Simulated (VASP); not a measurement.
# GaP: optical spectrum of independent particles, by functional and spin-orbit coupling

GaP, F-43m (no. 216), 2 atoms in the cell.

| Functional | Spin-orbit coupling | ε at zero frequency, electronic | Refractive index at 1064 nm | Direct gap on the mesh (eV) |
|---|---|---|---|---|
| PBE | no | 11.67 | 3.59 | 1.83 |
| LDA | no | 12.60 | – | 1.64 |
| PBEsol | no | 12.19 | 3.69 | 1.75 |
| r2SCAN | no | 9.98 | 3.27 | 2.34 |
| TB-mBJ | no | 8.25 | 2.94 | 2.95 |
| AM05 | no | 11.80 | 3.61 | 1.83 |
| PBE | yes | 11.67 | 3.59 | 1.80 |
| TB-mBJ | yes | 8.25 | 2.94 | 2.93 |

Limits: The 8×8×8 mesh is coarse for a spectrum: peaks stand apart that a denser mesh merges; the pull between electron and hole is left out; rows 1, 2, 3, 4, 6, 7: the onset follows the functional's gap, which semilocal functionals usually make too small.

## Input of the first row

INCAR:
```
SYSTEM = GaP
PREC = Accurate
ENCUT = 330
ISMEAR = 0
SIGMA = 0.02
EDIFF = 1E-7
LASPH = .True.
KPAR = 4
LWAVE = .True.
LCHARG = .False.
LOPTICS = .True.
ALGO = Normal
NBANDS = 25
NEDOS = 2000
CSHIFT = 0.1
GGA = PE
```

KPOINTS:
```
k-points
0
Gamma
  8 8 8
```

POSCAR:
```
GaP
1.0
    0.0000000000      2.7252500000      2.7252500000
    2.7252500000      0.0000000000      2.7252500000
    2.7252500000      2.7252500000      0.0000000000
Ga P
1 1
Direct
    0.0000000000      0.0000000000      0.0000000000
    0.7500000000      0.7500000000      0.7500000000
```

Commands:
```
cat potpaw_PBE.64/Ga_d/POTCAR potpaw_PBE.64/P/POTCAR > POTCAR
mpirun -np 4 vasp_std > vasp.out
```

Changes of row 7 against the first:
```
- NBANDS = 25
+ NBANDS = 50
+ LSORBIT = True
+ MAGMOM = 6*0
+ GGA_COMPAT = False
- mpirun -np 4 vasp_std > vasp.out
+ mpirun -np 4 vasp_ncl > vasp.out
```

VASP 6.6.1 took 5.9 s on 4 cores (AMD EPYC 9R45 (Zen 5)), a shared host.
